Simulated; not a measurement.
Ti₄Pb: competing structures

These are results of DFT PBE, scalar-relativistic, plane waves, PAW, not measurements. All cells share a 420 eV cutoff and Γ-centred k meshes spaced at most about 0.3 Å⁻¹ (about 0.25 or finer for metals, 2π included). Spin is collinear in cells that carry moments; the others ran without spin or lost their moments.

Energies over the elements count from the elements' standard structures at the same level, with no fitted energy shifts.

These are static total energies at zero pressure. Only the structures computed here compete, so a lower one can exist. Spin–orbit coupling, which can matter for Pb, is left out. The magnetic state reached may not be the lowest.

Invented guesses were relaxed alike, and ends that match in structure, energy and magnetic state were merged. ΔE counts from the first row. Coordination counts all near atoms (those within 1.25 times the shortest distance at each site; a plus sign parts nearer from farther groups; a slash parts the counts of unlike sites). The ends were matched against large subsets of the Crystallography Open Database and the Materials Project, so a missing match doesn't prove that a structure is unreported.

| # | reached from | type and space group | atoms | Å³/atom | coordination | ΔE (meV/atom) | gap on mesh (eV) | moments | in databases |
| --- | --- | --- | --- | --- | --- | --- | --- | --- | --- |
| 1 | a relaxed cell, shaken at random and relaxed again | C2/m (No. 12) | 5 | 19.3 | Ti 10, Pb 10+4 | 0 | 0.00 | none | no match |
| 2 | Co4H type (P-3m1) | P-3m1 (No. 164) | 5 | 19.4 | Ti 12, Pb 12 | 29 | 0.00 | none | no match |
| 3 | random cell | Pm-3m (No. 221) | 5 | 20.9 | Ti 2/6, Pb 12+8 | 647 | 0.00 | none | no match |
| 4 | SiF4 type (I-43m), changed on relaxing | Im-3m (No. 229) | 5 | 24.6 | Ti 2+6, Pb 8 | 981 | 0.00 | parallel, 0.7 μB | no match |

The lowest: Space group C2/m (No. 12), monoclinic, a = 4.898 Å, b = 3.597 Å, c = 11.012 Å, β = 97.0°. Ti on its first site has 3 Ti at 2.74–2.85 Å, 3 Pb at 3.02–3.19 Å, 4 Ti at 3.04 Å, 3 Ti at 3.53–3.60 Å and 1 Pb at 3.69 Å; around Ti on its second site lie 6 Ti at 2.74–2.86 Å and 4 Ti at 3.04 Å; Pb has 6 Ti at 3.02–3.19 Å, 4 Pb at 3.04 Å, 2 Pb at 3.60 Å and 2 Ti at 3.69 Å. Its energy over the elements is +0.08 eV/atom. The separate elements lie lower, so it is unstable against them. An observed structure of this formula, if there is one, may be missing.

```yaml
crystal:
  lattice:
    - [2.44893, -1.79872, 0.00000]
    - [2.44893, 1.79872, 0.00000]
    - [-1.34033, 0.00000, 10.93058]
  atoms:
    - { symbol: Ti, position: [0.36857, 0.36857, 0.27990] }
    - { symbol: Ti, position: [0.27262, 0.27262, 0.90526] }
    - { symbol: Ti, position: [0.63143, 0.63143, 0.72010] }
    - { symbol: Ti, position: [0.72738, 0.72738, 0.09474] }
    - { symbol: Pb, position: [0.00000, 0.00000, 0.50000] }
```

The second: Space group P-3m1 (No. 164), trigonal, a = 3.111 Å, c = 11.560 Å. Around Ti on its first site lie 3 Ti at 2.80 Å, 3 Pb at 3.07 Å and 6 Ti at 3.11 Å; Ti on its second site is surrounded by 6 Ti at 2.80–2.90 Å and 6 Ti at 3.11 Å; Pb has 6 Ti at 3.07 Å and 6 Pb at 3.11 Å. Counting all near atoms, the first has Ti 10, Pb 10+4 and the second has Ti 12, Pb 12. Shaken at random and relaxed again, row 2 falls into row 1, 29 meV/atom lower, so it is a saddle point or a shallow minimum. Cells without such a test can be saddle points. Some types were kept out of the candidates beforehand, so the set may lack a known form.
